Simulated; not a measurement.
Si under strain — quadrupolar parameters

The cell is an entry of the Crystallography Open Database (COD), relaxed with PBE at fixed cell and then changed (z compressed by 1 %, ions relaxed).

```cif
data_structure
_symmetry_space_group_name_H-M 'P 1'
_symmetry_Int_Tables_number 1
_cell_length_a 5.7279
_cell_length_b 5.7279
_cell_length_c 5.7279
_cell_angle_alpha 109.201
_cell_angle_beta 109.201
_cell_angle_gamma 110.013
_cell_volume 144.65
loop_
_atom_site_label
_atom_site_type_symbol
_atom_site_fract_x
_atom_site_fract_y
_atom_site_fract_z
_atom_site_occupancy
Si1 Si 0.20407 0.20356 0.20417 1
Si2 Si 0.49940 0.99990 0.29583 1
Si3 Si 0.29593 0.50010 0.99949 1
Si4 Si 0.00060 0.29644 0.50051 1
Si5 Si 0.79593 0.79644 0.79583 1
Si6 Si 0.50060 0.00010 0.70417 1
Si7 Si 0.70407 0.49990 0.00051 1
Si8 Si 0.99940 0.70356 0.49949 1
```

Atom numbers follow the list; atoms alike are taken as one site, whose name carries the number of the first.

Level of theory: DFT, PBE, plane waves and PAW, scalar-relativistic, 420 eV cutoff, Γ-centred 10×10×10 k-points, Fermi–Dirac smearing 0.05 eV.

V_zz is the principal component of the electric field gradient with the largest magnitude, η = (V_xx − V_yy)/V_zz and C_Q = eQV_zz/h.

(1) Give the quadrupolar parameters of the distinct sites.

Results:

(1) 

```csv
site,atoms (order as listed),first shell,"V_xx, V_yy, V_zz (10²¹ V/m²)",η,C_Q (MHz)
Si,"1, 2, 3, 4, 5, 6, …",4 Si at 2.34–2.38 Å,"0.44, 0.51, -0.95",0.08,–
```

Si has no stable isotope with a ground-state quadrupole moment in the table, so no C_Q is given.

With no gap above 0.1 eV, as in a metal, the gradients can converge slowly in k. Semilocal functionals make gaps too small and can close them, so the real compound need not be a metal.

Timing: the run behind this (8 atoms in its input) took 44 s on one thread of Intel Xeon 6975P-C (Granite Rapids), with a peak memory of 0.79 GiB. Command: `dft run input.yaml --threads 1 --pin off --max-ram 3072MiB --backend cpu --events-out ev --progress --plain --runs-dir out`. The host was shared with other jobs. The program was a development build.
